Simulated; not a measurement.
## Si2As3: from a guess to a relaxed structure

Level of theory: DFT PBE, scalar-relativistic, plane waves, PAW. Cutoff 420 eV, Gaussian smearing, Γ-centred meshes. Cell and atoms relax first on a coarse mesh, the cell is then made exact in the group found at 0.06 to 0.08 Å, and last on a converged mesh; the steps can't lower the symmetry of their start. No spin polarisation.

The guess for Si2As3 was proposed by analogy with related compounds (R-3m, No. 166). Its size is a guess.

```xyz
5
Lattice="1.8500 1.0681 8.1667 -1.8500 1.0681 8.1667 0.0000 -2.1362 8.1667" Properties=species:S:1:pos:R:3 pbc="T T T"
Si    0.0000    0.0000    9.8000
Si    0.0000    0.0000   14.7000
As    0.0000    0.0000   19.3305
As    0.0000    0.0000    5.1695
As    0.0000    0.0000    0.0000
```

The zero of energy is the elements' standard structures at the same level; no fitted shifts are applied.

**Question.** Which structure results?

**Answer.** The symmetry stays R-3m (No. 166). The end has the tetradymite type. The volume per atom shrinks by 3.5 %, from 19.4 to 18.7 Å³. The shortest distance goes from 2.53 Å (Si–As) to 2.48 Å (Si–As). Conventional cell: a = 3.697 Å, c = 23.678 Å. Around Si lie 3 As at 2.48 Å and 3 As at 2.68 Å; As on a site of symmetry 3m is surrounded by 3 Si at 2.48 Å; As on a site of symmetry -3m is surrounded by 6 Si at 2.68 Å.

```cif
data_structure
_symmetry_space_group_name_H-M 'R-3m:H'
_symmetry_Int_Tables_number 166
_cell_length_a 3.6966
_cell_length_b 3.6966
_cell_length_c 23.6775
_cell_angle_alpha 90.000
_cell_angle_beta 90.000
_cell_angle_gamma 120.000
_cell_volume 280.20
loop_
_atom_site_label
_atom_site_type_symbol
_atom_site_symmetry_multiplicity
_atom_site_Wyckoff_symbol
_atom_site_fract_x
_atom_site_fract_y
_atom_site_fract_z
_atom_site_occupancy
Si1 Si 6 c 0.66667 0.33333 0.73483 1
As1 As 6 c 0.00000 0.00000 0.78840 1
As2 As 3 a 0.00000 0.00000 0.00000 1
```

**Question.** How does it come out in energy, and is it a metal?

**Answer.**

- Formation energy: +0.14 eV/atom
- Gap on the 12×12×12 mesh of the 5-atom cell: 0 eV (a metal)

The separate elements lie lower, so it is unstable against them.

The last run used Gaussian smearing of 0.10 eV. An odd number of electrons in the primitive cell allows no gap without spin; a larger cell or a magnetic state could open one. The cell is a metal run without spin; a magnetic state may lie lower. The reference form of As is held partly by dispersion forces, which this level lacks. A structure relaxed within its symmetry needn't be a true minimum. Another cell of the same search, in P-3m1, lies 202 meV/atom lower, so this cell isn't the stable form at this level.

Cost: 3 of the runs behind this (PBE cell relaxation; inputs of 5 to 10 atoms) took 39 s to 6.4 min of wall time each, on one thread of Intel Xeon at 2.5 GHz (Skylake/Cascade Lake). Launch command: `dft run input.yaml --threads 1 --pin off --max-ram 2560MiB --backend cpu --events-out ev --progress --plain --runs-dir out`. The hosts were shared, so the times are rough. The program was a development build.
